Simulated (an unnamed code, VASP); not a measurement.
# C63N (N_C) in two plane-wave programs, part 2 of 2

Wanted: the spread between two codes on one cell, functional and k mesh. Of the first pair: The structure shown is the start of the unnamed-code relaxation below; VASP solves that cell, so the two are compared at the walk's first step.

VASP 6.6.1 and the unnamed code.

So far. Step 3 (VASP: single point, PBE, start cell, pair 1): The run ends at a pressure of 6.04 GPa, with forces up to 4.4 eV/Å.

## (6) VASP: single point, PBE, relaxed atoms in a fixed cell, pair 2

Level of this step: PBE, spin-polarised from a ferromagnetic start; plane waves and PAW (C, N) (VASP).

The same cell, functional, mesh and smearing now go to VASP, with its own data sets.

Input file INCAR:

```
SYSTEM = C63N
PREC = Accurate
ENCUT = 520
EDIFF = 1E-06
NELM = 200
ISMEAR = -1
SIGMA = 0.01
LREAL = Auto
ALGO = Normal
GGA = PE
NBANDS = 176
ISPIN = 2
MAGMOM = 0 -0 -0 -0 0 0 0 0 0.01 0 0 0 0 -0 -0 -0 0.01 0 0 0 0 -0 -0 -0 0 0 0 0 0 0 0 0 0.01 0 0 0 0 -0 -0 -0 0 0 0 0 0 0 0 0 0 0 0 0 0 0 0 0 -0.01 -0.01 -0.01 0.26 0.02 0.02 0.02 0.11
LORBIT = 11
LWAVE = .FALSE.
LCHARG = .FALSE.
ISIF = 2
NUPDOWN = 1
LASPH = .TRUE.
GGA_COMPAT = .FALSE.
NCORE = 2
```

Input file POSCAR:

```
C63N
1.0
    7.1431247200      0.0000000000      0.0000000000
    0.0000000000      7.1431247200      0.0000000000
    0.0000000000      0.0000000000      7.1431247200
C N
63 1
Direct
    0.9993864448      0.0005910609      0.9997255383
    0.9977687405      0.2501465392      0.2492810166
    0.2489419232      0.9989733566      0.2492810166
    0.2489419232      0.2501465392      0.9981078340
    0.1238745831      0.1250791992      0.1242136766
    0.1223374949      0.3745610104      0.3736954878
    0.3733563943      0.1235421110      0.3736954878
    0.3733563943      0.3745610104      0.1226765884
    0.0001058957      0.0013105118      0.5001552905
    0.9989098148      0.2510948351      0.7489568865
    0.2498902190      0.0001144310      0.7489568865
    0.2467023230      0.2479069391      0.4982793791
    0.1237554979      0.1249601140      0.6242712693
    0.1248718164      0.3756540163      0.8733992424
    0.3744494002      0.1260764325      0.8733992424
    0.3715230693      0.3727276854      0.6182666806
    0.0001058957      0.5010208131      0.0004449891
    0.9989098148      0.7498224091      0.2502293125
    0.2467023230      0.4991449017      0.2470414164
    0.2498902190      0.7498224091      0.9992489084
    0.1237554979      0.6251367919      0.1240945914
    0.1248718164      0.8742647650      0.3747884937
    0.3715230693      0.6191322032      0.3718621628
    0.3744494002      0.8742647650      0.1252109098
    0.9983853165      0.5003997177      0.4995341951
    0.0007914340      0.7512158066      0.7503502840
    0.2507515898      0.5013148588      0.7470176852
    0.2507515898      0.7478832078      0.5004493362
    0.1246945612      0.6253464211      0.6244808985
    0.1254014069      0.8756805595      0.8748150369
    0.3758406110      0.6254117141      0.8734646462
    0.3758406111      0.8743301688      0.6245461915
    0.4998161970      0.0013105118      0.0004449891
    0.4979402856      0.2479069391      0.2470414164
    0.7486177930      0.0001144310      0.2502293125
    0.7486177930      0.2510948351      0.9992489084
    0.6239321758      0.1249601140      0.1240945914
    0.6179275871      0.3727276854      0.3718621628
    0.8730601489      0.1260764325      0.3747884937
    0.8730601489      0.3756540163      0.1252109098
    0.4991951016      0.9995899326      0.4995341951
    0.5001102427      0.2519562059      0.7470176852
    0.7500111905      0.0019960501      0.7503502840
    0.7466785917      0.2519562059      0.5004493362
    0.6241418050      0.1258991773      0.6244808985
    0.6242070980      0.3770452272      0.8734646462
    0.8744759434      0.1266060230      0.8748150369
    0.8731255527      0.3770452272      0.6245461915
    0.4991951016      0.5003997177      0.9987244100
    0.5001102427      0.7478832078      0.2510906833
    0.7466785917      0.5013148588      0.2510906833
    0.7500111905      0.7512158066      0.0011305275
    0.6241418050      0.6253464211      0.1250336547
    0.6242070980      0.8743301688      0.3761797045
    0.8731255527      0.6254117141      0.3761797045
    0.8744759434      0.8756805595      0.1257405004
    0.5028820196      0.7528642440      0.7519987214
    0.7516596279      0.5040866357      0.7519987214
    0.7516596279      0.7528642440      0.5032211131
    0.6439363957      0.6451410118      0.6442754892
    0.6249133787      0.8782294136      0.8773638910
    0.8770247976      0.6261179948      0.8773638910
    0.8770247976      0.8782294136      0.6252524722
    0.4823386639      0.4835432800      0.4826777574
```

Input file KPOINTS:

```
Automatic mesh
0
Gamma
1 1 1
0 0 0
```

The projector-augmented-wave data sets are C and N (PBE family, release 64).

Run with:

```console
mpirun -np 8 vasp_gam
```

The program printed:

```text
[... set-up lines as in an earlier step ...]
 entering main loop
       N       E                     dE             d eps       ncg     rms          rms(c)
DAV:   1     0.186329597754E+04    0.18633E+04   -0.15634E+05   704   0.152E+03
DAV:   2    -0.413674860652E+03   -0.22770E+04   -0.21123E+04   952   0.345E+02
DAV:   3    -0.588925483505E+03   -0.17525E+03   -0.17244E+03   880   0.908E+01
DAV:   4    -0.593064870530E+03   -0.41394E+01   -0.41143E+01   864   0.153E+01
[...]
DAV:  14    -0.571879676856E+03   -0.36925E-04   -0.23890E-05   808   0.143E-02    0.940E-03
DAV:  15    -0.571879680994E+03   -0.41384E-05   -0.48076E-06   776   0.647E-03    0.318E-03
DAV:  16    -0.571879681056E+03   -0.62348E-07   -0.70895E-07   464   0.242E-03
   1 F= -.57187968E+03 E0= -.57187968E+03  d E =-.958499E-14  mag=     1.0000
```

OUTCAR, selected parts (step 6):

```text
  FREE ENERGIE OF THE ION-ELECTRON SYSTEM (eV)
  ---------------------------------------------------
  free  energy   TOTEN  =      -571.8796810563 eV

  energy  without entropy=     -571.8796810563  energy(sigma->0) =     -571.87968106

 magnetization (x)
# of ion       s       p       d       tot
------------------------------------------
    1        0.000   0.000   0.000   0.000
    2       -0.000  -0.000   0.000  -0.000
    3       -0.000  -0.000   0.000  -0.000
    4       -0.000  -0.000   0.000  -0.000
    5        0.000  -0.000   0.000   0.000
    6        0.002   0.000   0.000   0.002
    7        0.002   0.000   0.000   0.002
    8        0.002   0.000   0.000   0.002
    9        0.002   0.004   0.000   0.006
   10        0.001  -0.000   0.000   0.001
   11        0.001  -0.000   0.000   0.001
   12        0.002   0.001   0.000   0.003
   13        0.001   0.003   0.000   0.004
[...]
--------------------------------------------------
tot          0.115   0.484   0.000   0.598

[... 1 part as in an earlier step ...]
```

The run ends at a pressure of 4.72 GPa, with forces up to 0.027 eV/Å.

## (7) Comparison

What differs besides the data sets and the points named for the pairs above, as far as they apply: site moments are counted in spheres of each program's own size. Total energies have different zeros and are not compared.

The two programs side by side:

```tsv
quantity	unnamed code	VASP	difference
total moment, fixed by the input (μB)	1.00	1.00	0.00
moment on C60 (μB)	0.27	0.35	-0.09
moment on N64 (μB)	0.11	0.13	-0.02
```

The largest component of a force difference here is 28 meV/Å.

## (8) Results

```json
{
 "r.m.s. force difference (single point, PBE, start cell, pair 1)": "0.77 % of the r.m.s. force",
 "difference in moment on C60 (single point, PBE, relaxed atoms in a fixed cell, pair 2)": "-0.086 μB"
}
```

The r.m.s. force difference is 0.77 % of the r.m.s. force (single point, PBE, start cell, pair 1), within the 3 % picked in this series as the mark of a large difference. Such differences can come from data sets, numerical settings and the points named under the comparisons, not from the functional's error against experiment.

[Lines on the potential files, build, host, timing and source positions are cut from VASP's logs without a mark.]

[Logs are printed without paths, hosts, clocks, repeated set-up lines and the standing remarks that a program may print on its own settings, such as how far it seeks lower states.]

[Hosts, paths, dates, database ids (printed as entryN), source tags and the programs' standing remarks are cut or masked in the printed files.]

[VASP runs that did not converge can be left out without a line of their own.]
